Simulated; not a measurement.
# Pa: a line through an energy map

Aim: follow the energy of Pa (I4/mmm, No. 139; 1 atom in the cell) along one coordinate, volume per atom, with the other held at c/a of the conventional cell = 0.790.

Program: an electronic-structure code. Level of theory: DFT PBE, scalar-relativistic, plane waves, PAW. These are calculated values, not measurements.

18 further runs of the same task are left out: 1 for a known fault of the program, 17 set aside as unsound or not needed.

## Step 1: The system as given

The structure is tetragonal, space group I4/mmm (No. 139). The conventional cell has a = 3.935 Å, b = 3.935 Å, c = 3.193 Å, α = 90.00°, β = 90.00°, γ = 90.00°. Pa (site symmetry 4/mmm) is surrounded by 10 Pa at 3.19 to 3.21 Å.

Structure file:

```
Pa
1.0
    -1.96732    1.96732    1.59628
     1.96732   -1.96732    1.59628
     1.96732    1.96732   -1.59628
Pa
1
Direct
  0.00000 0.00000 0.00000
```

This cell was relaxed beforehand with the same method: volume 24.71 Å³/atom, gap on the mesh none (metal).

## Step 2: What is varied

The energy is mapped over volume and the cell's shape.

- volume per atom: 7 values from 23.88 to 28.87 Å³
- c/a of the conventional cell: 7 values from 0.749 to 0.879

Nothing else is relaxed (symmetry fixes all fractional coordinates). Energies count from the relaxed crystal. Points are written as (first, second).

## Step 3: The run at (23.88 Å³, 0.790)

File input.yaml:

```yaml
crystal:
  lattice:
    - [-1.9624042481, 1.9624042481, 1.550299356]
    - [1.9624042481, -1.9624042481, 1.550299356]
    - [1.9624042481, 1.9624042481, -1.550299356]
  atoms:
    - { symbol: Pa, position: [0.0, 0.0, 0.0] }
basis:
  ecutwfc: 420
kpoints:
  mp_grid: { grid: [20, 20, 20] }
hamiltonian:
  xc: pbe
scf:
  occupations: { method: gaussian, width: 0.15 }
output:
  forces: true
  stress: true
  eigenvalues: true
```

Command:

```
$ dft run input.yaml --threads 2 --pin off --max-ram 5120MiB --backend cpu --events-out ev --progress --plain --runs-dir out
```

Standard output, shortened:

```text
Warning: RAYON_NUM_THREADS=2 ignored (pool sized by the plan → 2); use --threads N
band count auto-derived: 16 (N_el = 13.0; filled up to band 7; 11 by the electrons, moments and atoms)
[...]
Pseudopotentials: kind: paw
Pseudopotential: Pa, paw, valence charge 13, recommended cutoff 420 eV (normal), Pa.paw
Functional definition: PBE
[...]
Crystal: 1 atoms, lattice volume = 23.881 Å³
Basis set: ecut = 420 eV, 473 PW (Γ), exchange–correlation on 48×48×48 points (8 copies of the dense FFT grid, shifted against one another)
Bands: 16, of which v1, the nominal top of the filled ones, is band 7 counted from 1 (6 counted from 0)
Symmetry: 16 space group operations
Space group: I4/mmm (ITA 139), of the structure as read, at distance tolerance 2.9e-5 Å
k-points: 641 of 8000
[...]
SCF iter   1: F=—  HF=-13647.804912 eV  |F-HF|=—  |Δ(HF+E_count)|=         —  Δρ=1.31e-2  dr2=2.09e-2  ethr=1.77e-3  ⟨swp⟩=5.4  Hψ=57272  notcnv=0
[...]
SCF iter   6: F=-13647.807352 eV  HF=-13647.807352 eV  |F-HF|=3.93e-10  |Δ(HF+E_count)|=   4.12e-8  Δρ=3.50e-6  dr2=1.33e-9  ethr=7.69e-10  ⟨swp⟩=8.0  Hψ=45552  notcnv=0
[...]
SCF converged after 6 iterations
Free energy (F): -13647.807352 eV
[...]
E sigma→0 (E₀):  -13647.793703 eV
Entropy (-TS):   -0.027297 eV (-27.297 meV/atom)
Fermi energy:    21.001029 eV
[...]
--- Forces (eV/Å), atoms counted from 1 ---
  atom   1  Pa    -0.00000000     0.00000000     0.00000000
[...]
--- Stress (GPa, compression-positive) ---
        1.873913       0.000000       0.000000
        0.000000       1.873913      -0.000000
       -0.000000      -0.000000       7.615450
  P = ⅓ Tr σ = 3.7878 GPa (37.878 kbar)
--- Band table (eV; the first three rows and the last of 641) ---
  k-point 0: bands = ["-20.8935", "4.6015", "4.6015", "5.3410", "16.5075", "20.5092", "20.5699", "20.5699", "21.8132", "22.9216", "22.9216", "23.3283", "24.0693", "24.1184", "24.8384", "24.8384"]
[...]
```

Run time: 11 s. Hardware: 2 threads of Intel Xeon Platinum 8488C (Sapphire Rapids), shared host; peak memory 0.57 GiB.

On the map this point reads 17 meV/atom.

## Step 4: Point (26.38 Å³, 0.790)

File input.yaml:

```yaml
crystal:
  lattice:
    - [-2.0284694059, 2.0284694059, 1.6024908306]
    - [2.0284694059, -2.0284694059, 1.6024908306]
    - [2.0284694059, 2.0284694059, -1.6024908306]
  atoms:
    - { symbol: Pa, position: [0.0, 0.0, 0.0] }
basis:
  ecutwfc: 420
kpoints:
  mp_grid: { grid: [20, 20, 20] }
hamiltonian:
  xc: pbe
scf:
  occupations: { method: gaussian, width: 0.15 }
output:
  forces: true
  stress: true
  eigenvalues: true
  write_density: true
  write_potential: true
  elf: true
  volumetric_format: npy
```

Command:

```
$ dft run input.yaml --threads 2 --pin off --max-ram 5120MiB --backend cpu --events-out ev --progress --plain --runs-dir out
```

Standard output, shortened:

```text
Warning: RAYON_NUM_THREADS=2 ignored (pool sized by the plan → 2); use --threads N
band count auto-derived: 16 (N_el = 13.0; filled up to band 7; 11 by the electrons, moments and atoms)
[...]
[... 3 set-up lines as earlier in the session ...]
[...]
Crystal: 1 atoms, lattice volume = 26.375 Å³
Basis set: ecut = 420 eV, 529 PW (Γ), exchange–correlation on 48×48×48 points (8 copies of the dense FFT grid, shifted against one another)
Bands: 16, of which v1, the nominal top of the filled ones, is band 7 counted from 1 (6 counted from 0)
[... 1 set-up line as earlier in the session ...]
Space group: I4/mmm (ITA 139), of the structure as read, at distance tolerance 3.0e-5 Å
k-points: 641 of 8000
[...]
SCF iter   1: F=—  HF=-13647.783369 eV  |F-HF|=—  |Δ(HF+E_count)|=         —  Δρ=1.08e-2  dr2=8.80e-3  ethr=1.77e-3  ⟨swp⟩=5.6  Hψ=55856  notcnv=0
[...]
SCF iter   6: F=-13647.790519 eV  HF=-13647.790519 eV  |F-HF|=9.28e-11  |Δ(HF+E_count)|=   5.15e-8  Δρ=5.80e-6  dr2=4.55e-9  ethr=7.69e-10  ⟨swp⟩=11.1  Hψ=51525  notcnv=0
[...]
SCF converged after 6 iterations
Free energy (F): -13647.790519 eV
[...]
E sigma→0 (E₀):  -13647.775900 eV
Entropy (-TS):   -0.029239 eV (-29.239 meV/atom)
Fermi energy:    18.886205 eV
[...]
--- Forces (eV/Å), atoms counted from 1 ---
  atom   1  Pa     0.00000000     0.00000000     0.00000000
[...]
--- Stress (GPa, compression-positive) ---
       -6.530823       0.000000       0.000000
        0.000000      -6.530823      -0.000000
        0.000000      -0.000000      -2.596327
  P = ⅓ Tr σ = -5.2193 GPa (-52.193 kbar)
--- Band table (eV; the first three rows and the last of 641) ---
  k-point 0: bands = ["-23.0217", "2.0261", "2.0261", "2.6294", "14.2432", "18.5280", "18.5950", "18.5950", "19.6352", "20.5152", "20.5152", "21.0934", "21.4890", "21.5488", "22.4288", "22.4288"]
[...]
```

Run time: 15 s. Hardware: 2 threads of Intel Xeon Platinum 8488C (Sapphire Rapids), shared host; peak memory 0.58 GiB.

The maps below are laid out on this run's own conventional cell (a, b, c = 4.057, 4.057, 3.205 Å).

Density in a lattice plane of the grid's cell (edges 4.06 and 3.20 Å, at 0.000 of the third edge), which holds Pa.

Values in e/Å³, 10 rows by 12 columns:
```
2.00 1.95 1.58 0.70 0.27 0.16 0.14 0.16 0.27 0.71 1.58 1.95
1.77 1.69 1.14 0.47 0.21 0.15 0.13 0.15 0.21 0.47 1.14 1.69
0.98 0.88 0.57 0.29 0.18 0.14 0.13 0.14 0.18 0.29 0.57 0.88
0.40 0.37 0.29 0.22 0.17 0.14 0.14 0.14 0.17 0.22 0.29 0.37
0.25 0.25 0.23 0.20 0.17 0.15 0.14 0.15 0.17 0.20 0.23 0.25
0.40 0.37 0.29 0.22 0.17 0.14 0.14 0.14 0.17 0.22 0.29 0.37
0.98 0.88 0.57 0.29 0.18 0.14 0.13 0.14 0.18 0.29 0.57 0.88
1.77 1.69 1.14 0.47 0.21 0.15 0.13 0.15 0.21 0.47 1.14 1.69
2.00 1.95 1.58 0.71 0.27 0.16 0.14 0.16 0.27 0.70 1.58 1.95
2.18 1.99 1.74 0.84 0.30 0.16 0.14 0.16 0.30 0.84 1.74 1.99
```
Columns run along the first of these edges and rows up along the second, over one cell in 12 and 10 even steps from the bottom left corner. Atoms in the plane (fractional): Pa at (0.00, 0.00).

ELF in the same plane.

Values, 10 rows by 12 columns:
```
0.10 0.37 0.68 0.54 0.24 0.26 0.36 0.26 0.24 0.54 0.68 0.38
0.53 0.70 0.70 0.40 0.22 0.27 0.35 0.27 0.22 0.40 0.70 0.70
0.54 0.58 0.50 0.31 0.28 0.32 0.35 0.32 0.28 0.31 0.50 0.59
0.24 0.28 0.33 0.38 0.40 0.38 0.36 0.38 0.40 0.38 0.33 0.28
0.14 0.20 0.33 0.46 0.47 0.41 0.37 0.41 0.47 0.46 0.33 0.20
0.24 0.28 0.33 0.38 0.40 0.38 0.36 0.38 0.40 0.38 0.33 0.28
0.54 0.59 0.50 0.31 0.28 0.32 0.35 0.32 0.28 0.31 0.50 0.58
0.53 0.70 0.70 0.40 0.22 0.27 0.35 0.27 0.22 0.40 0.70 0.70
0.10 0.38 0.68 0.54 0.24 0.26 0.36 0.26 0.24 0.54 0.68 0.37
0.02 0.14 0.65 0.62 0.27 0.26 0.37 0.26 0.27 0.62 0.65 0.14
```
Columns run along the first of these edges and rows up along the second, over one cell in 12 and 10 even steps from the bottom left corner. Atoms in the plane (fractional): Pa at (0.00, 0.00).

Both are smooth fields of the valence electrons: close to the nuclei they are not physical.

Outside the cores ELF peaks at 0.48 between the atoms, 2.0 Å from Pa.

Energy on the map's scale: 34 meV/atom.

## Step 5: Point (27.21 Å³, 0.790)

input.yaml, as its differences from that of step 4:

```diff
@@ -2,5 +2,5 @@
   lattice:
-    - [-2.0284694059, 2.0284694059, 1.6024908306]
-    - [2.0284694059, -2.0284694059, 1.6024908306]
-    - [2.0284694059, 2.0284694059, -1.6024908306]
+    - [-2.0495532376, 2.0495532376, 1.6191470577]
+    - [2.0495532376, -2.0495532376, 1.6191470577]
+    - [2.0495532376, 2.0495532376, -1.6191470577]
   atoms:
```

Command:

```
$ dft run input.yaml --threads 2 --pin off --max-ram 5120MiB --backend cpu --events-out ev --progress --plain --runs-dir out
```

Standard output, shortened:

```text
Warning: RAYON_NUM_THREADS=2 ignored (pool sized by the plan → 2); use --threads N
band count auto-derived: 16 (N_el = 13.0; filled up to band 7; 11 by the electrons, moments and atoms)
[...]
[... 3 set-up lines as earlier in the session ...]
[...]
Crystal: 1 atoms, lattice volume = 27.206 Å³
Basis set: ecut = 420 eV, 561 PW (Γ), exchange–correlation on 48×48×48 points (8 copies of the dense FFT grid, shifted against one another)
Bands: 16, of which v1, the nominal top of the filled ones, is band 7 counted from 1 (6 counted from 0)
[... 2 set-up lines as earlier in the session ...]
k-points: 641 of 8000
[...]
SCF iter   1: F=—  HF=-13647.749939 eV  |F-HF|=—  |Δ(HF+E_count)|=         —  Δρ=1.06e-2  dr2=7.77e-3  ethr=1.77e-3  ⟨swp⟩=5.6  Hψ=55499  notcnv=0
[...]
SCF iter   6: F=-13647.757733 eV  HF=-13647.757733 eV  |F-HF|=5.20e-9  |Δ(HF+E_count)|=   8.68e-8  Δρ=7.36e-6  dr2=5.76e-9  ethr=7.03e-10  ⟨swp⟩=9.5  Hψ=55383  notcnv=0
[...]
SCF converged after 6 iterations
Free energy (F): -13647.757733 eV
[...]
E sigma→0 (E₀):  -13647.742652 eV
Entropy (-TS):   -0.030161 eV (-30.161 meV/atom)
Fermi energy:    18.260461 eV
[...]
--- Forces (eV/Å), atoms counted from 1 ---
  atom   1  Pa     0.00000000     0.00000000    -0.00000000
[...]
--- Stress (GPa, compression-positive) ---
       -8.505433       0.000000       0.000000
        0.000000      -8.505433       0.000000
        0.000000       0.000000      -5.086286
  P = ⅓ Tr σ = -7.3657 GPa (-73.657 kbar)
--- Band table (eV; the first three rows and the last of 641) ---
  k-point 0: bands = ["-23.6624", "1.2689", "1.2689", "1.8363", "13.5952", "17.9433", "18.0057", "18.0057", "18.9879", "19.8060", "19.8060", "20.4342", "20.7311", "20.7940", "21.7179", "21.7179"]
[...]
```

Wall time 12 s (2 threads of Intel Xeon Platinum 8488C (Sapphire Rapids), shared host); peak memory 0.59 GiB.

The maps below are laid out on this run's own conventional cell (a, b, c = 4.099, 4.099, 3.238 Å).

Density in a lattice plane of the grid's cell (edges 4.10 and 3.24 Å, at 0.000 of the third edge), which holds Pa.

Values in e/Å³, 10 rows by 12 columns:
```
2.00 1.95 1.56 0.68 0.25 0.15 0.13 0.15 0.25 0.68 1.56 1.95
1.76 1.67 1.11 0.44 0.20 0.14 0.13 0.14 0.20 0.44 1.11 1.68
0.95 0.85 0.54 0.28 0.17 0.14 0.13 0.14 0.17 0.28 0.54 0.85
0.38 0.35 0.28 0.21 0.16 0.14 0.13 0.14 0.16 0.21 0.28 0.35
0.24 0.23 0.22 0.19 0.16 0.14 0.13 0.14 0.16 0.19 0.22 0.23
0.38 0.35 0.28 0.21 0.16 0.14 0.13 0.14 0.16 0.21 0.28 0.35
0.95 0.85 0.54 0.28 0.17 0.14 0.13 0.14 0.17 0.28 0.54 0.85
1.76 1.68 1.11 0.44 0.20 0.14 0.13 0.14 0.20 0.44 1.11 1.67
2.00 1.95 1.56 0.68 0.25 0.15 0.13 0.15 0.25 0.68 1.56 1.95
2.18 1.99 1.72 0.81 0.28 0.15 0.13 0.15 0.28 0.81 1.72 1.99
```
Columns run along the first of these edges and rows up along the second, over one cell in 12 and 10 even steps from the bottom left corner. Atoms in the plane (fractional): Pa at (0.00, 0.00).

ELF in the same plane.

Ten even steps from '0' (0.00) to '9' (0.75):
```
002689743234443234798620
236898642234443224689863
689997532234443223579998
889986433334443333468998
677664333444444433345677
334444444444444444444443
222345555555455555554322
122345666555455566654322
222345555555455555554322
334444444444444444444443
677654333444444433346677
889986433334443333468998
689997532234443223579998
236898642234443224689863
002689743234443234798620
001589853234443235898510
```
Columns run along the first of these edges and rows up along the second, over one cell in 24 and 16 even steps from the bottom left corner. Atoms in the plane (fractional): Pa at (0.00, 0.00).

Both are smooth fields of the valence electrons: close to the nuclei they are not physical.

Maxima of ELF outside the ion cores: 0.49 between the atoms, 2.0 Å from Pa.

Energy on the map's scale: 67 meV/atom.

## Step 6: Point (28.04 Å³, 0.790)

File input.yaml:

```yaml
crystal:
  lattice:
    - [-2.0702366031, 2.0702366031, 1.6354869165]
    - [2.0702366031, -2.0702366031, 1.6354869165]
    - [2.0702366031, 2.0702366031, -1.6354869165]
  atoms:
    - { symbol: Pa, position: [0.0, 0.0, 0.0] }
basis:
  ecutwfc: 420
kpoints:
  mp_grid: { grid: [20, 20, 20] }
hamiltonian:
  xc: pbe
scf:
  occupations: { method: gaussian, width: 0.15 }
output:
  forces: true
  stress: true
  eigenvalues: true
```

Command:

```
$ dft run input.yaml --threads 2 --pin off --max-ram 5120MiB --backend cpu --events-out ev --progress --plain --runs-dir out
```

Standard output, shortened:

```text
Warning: RAYON_NUM_THREADS=2 ignored (pool sized by the plan → 2); use --threads N
band count auto-derived: 16 (N_el = 13.0; filled up to band 7; 11 by the electrons, moments and atoms)
[...]
[... 3 set-up lines as earlier in the session ...]
[...]
Crystal: 1 atoms, lattice volume = 28.038 Å³
Basis set: ecut = 420 eV, 561 PW (Γ), exchange–correlation on 48×48×48 points (8 copies of the dense FFT grid, shifted against one another)
Bands: 16, of which v1, the nominal top of the filled ones, is band 7 counted from 1 (6 counted from 0)
[... 2 set-up lines as earlier in the session ...]
k-points: 641 of 8000
[...]
SCF iter   1: F=—  HF=-13647.706363 eV  |F-HF|=—  |Δ(HF+E_count)|=         —  Δρ=1.04e-2  dr2=7.30e-3  ethr=1.77e-3  ⟨swp⟩=5.6  Hψ=54965  notcnv=0
[...]
SCF iter   6: F=-13647.714619 eV  HF=-13647.714619 eV  |F-HF|=1.44e-8  |Δ(HF+E_count)|=   7.51e-8  Δρ=1.13e-5  dr2=1.74e-8  ethr=7.69e-10  ⟨swp⟩=7.5  Hψ=37280  notcnv=0
[...]
SCF converged after 6 iterations
Free energy (F): -13647.714619 eV
[...]
E sigma→0 (E₀):  -13647.699044 eV
Entropy (-TS):   -0.031150 eV (-31.150 meV/atom)
Fermi energy:    17.668215 eV
[...]
--- Forces (eV/Å), atoms counted from 1 ---
  atom   1  Pa    -0.00000000     0.00000000     0.00000000
[...]
--- Stress (GPa, compression-positive) ---
      -10.181351       0.000000       0.000000
        0.000000     -10.181351       0.000000
        0.000000       0.000000      -7.205820
  P = ⅓ Tr σ = -9.1895 GPa (-91.895 kbar)
--- Band table (eV; the first three rows and the last of 641) ---
  k-point 0: bands = ["-24.2730", "0.5544", "0.5544", "1.0897", "12.9908", "17.3903", "17.4461", "17.4461", "18.3743", "19.1361", "19.1361", "19.8110", "20.0165", "20.0822", "21.0458", "21.0458"]
[...]
```

It took 10 s on 2 threads of Intel Xeon Platinum 8488C (Sapphire Rapids), shared host; peak memory 0.59 GiB.

That is 110 meV/atom from the zero.

## Step 7: Point (28.87 Å³, 0.790)

File input.yaml:

```yaml
crystal:
  lattice:
    - [-2.0904906011, 2.0904906011, 1.6514875749]
    - [2.0904906011, -2.0904906011, 1.6514875749]
    - [2.0904906011, 2.0904906011, -1.6514875749]
  atoms:
    - { symbol: Pa, position: [0.0, 0.0, 0.0] }
basis:
  ecutwfc: 420
kpoints:
  mp_grid: { grid: [20, 20, 20] }
hamiltonian:
  xc: pbe
scf:
  occupations: { method: gaussian, width: 0.15 }
output:
  forces: true
  stress: true
  eigenvalues: true
```

Command:

```
$ dft run input.yaml --threads 2 --pin off --max-ram 5120MiB --backend cpu --events-out ev --progress --plain --runs-dir out
```

Standard output, shortened:

```text
Warning: RAYON_NUM_THREADS=2 ignored (pool sized by the plan → 2); use --threads N
band count auto-derived: 16 (N_el = 13.0; filled up to band 7; 11 by the electrons, moments and atoms)
[...]
[... 3 set-up lines as earlier in the session ...]
[...]
Crystal: 1 atoms, lattice volume = 28.869 Å³
Basis set: ecut = 420 eV, 561 PW (Γ), exchange–correlation on 48×48×48 points (8 copies of the dense FFT grid, shifted against one another)
Bands: 16, of which v1, the nominal top of the filled ones, is band 7 counted from 1 (6 counted from 0)
[... 1 set-up line as earlier in the session ...]
Space group: I4/mmm (ITA 139), of the structure as read, at distance tolerance 3.1e-5 Å
k-points: 641 of 8000
[...]
SCF iter   1: F=—  HF=-13647.654247 eV  |F-HF|=—  |Δ(HF+E_count)|=         —  Δρ=1.03e-2  dr2=7.07e-3  ethr=1.77e-3  ⟨swp⟩=5.6  Hψ=54771  notcnv=0
[...]
SCF iter   6: F=-13647.662840 eV  HF=-13647.662840 eV  |F-HF|=1.73e-9  |Δ(HF+E_count)|=   3.94e-7  Δρ=3.48e-6  dr2=3.37e-9  ethr=7.69e-10  ⟨swp⟩=6.5  Hψ=41735  notcnv=0
[...]
SCF converged after 6 iterations
Free energy (F): -13647.662840 eV
[...]
E sigma→0 (E₀):  -13647.646762 eV
Entropy (-TS):   -0.032157 eV (-32.157 meV/atom)
Fermi energy:    17.108356 eV
[...]
--- Forces (eV/Å), atoms counted from 1 ---
  atom   1  Pa     0.00000000     0.00000000     0.00000000
[...]
--- Stress (GPa, compression-positive) ---
      -11.598549       0.000000       0.000000
        0.000000     -11.598549      -0.000000
        0.000000      -0.000000      -9.006043
  P = ⅓ Tr σ = -10.7344 GPa (-107.344 kbar)
--- Band table (eV; the first three rows and the last of 641) ---
  k-point 0: bands = ["-24.8539", "-0.1194", "-0.1194", "0.3872", "12.4273", "16.8677", "16.9152", "16.9152", "17.7932", "18.5039", "18.5039", "19.2223", "19.3433", "19.4116", "20.4108", "20.4108"]
[...]
```

Wall time 12 s (2 threads of Intel Xeon Platinum 8488C (Sapphire Rapids), shared host); peak memory 0.59 GiB.

Energy on the map's scale: 162 meV/atom.

## Step 8: The line in numbers

| volume per atom (Å³) | step | energy (meV/atom) | slope (meV/atom per Å³) | pressure (GPa) |
| --- | --- | --- | --- | --- |
| 23.88 | 3 | 17 | −24 | 3.8 |
| 24.71 | – | 7 | −2 | 0.3 |
| 25.54 | – | 13 | 17 | −2.7 |
| 26.38 | 4 | 34 | 33 | −5.2 |
| 27.21 | 5 | 67 | 46 | −7.4 |
| 28.04 | 6 | 110 | 57 | −9.2 |
| 28.87 | 7 | 162 | 67 | −10.7 |

Energies count from the relaxed crystal. Rows without a step come from runs not printed here or follow by symmetry. Slopes come from the forces (and the stress, where the cell changes), not from differences of energies.

**Reading.** The lowest point of the line is at 24.71 Å³, 7 meV/atom from the zero. Energies and slopes round the minimum, fitted together, put the minimum at 24.787 Å³, with a curvature of about 24 meV/atom per (Å³)². V·d²E/dV² there is about 95 GPa, a bulk modulus under this line's constraint. The highest point computed, at 28.87 Å³, lies 155 meV/atom above the lowest. This is one cut through a surface in two coordinates; the map's lowest point lies off it. The runs treat Pa without spin-orbit coupling.
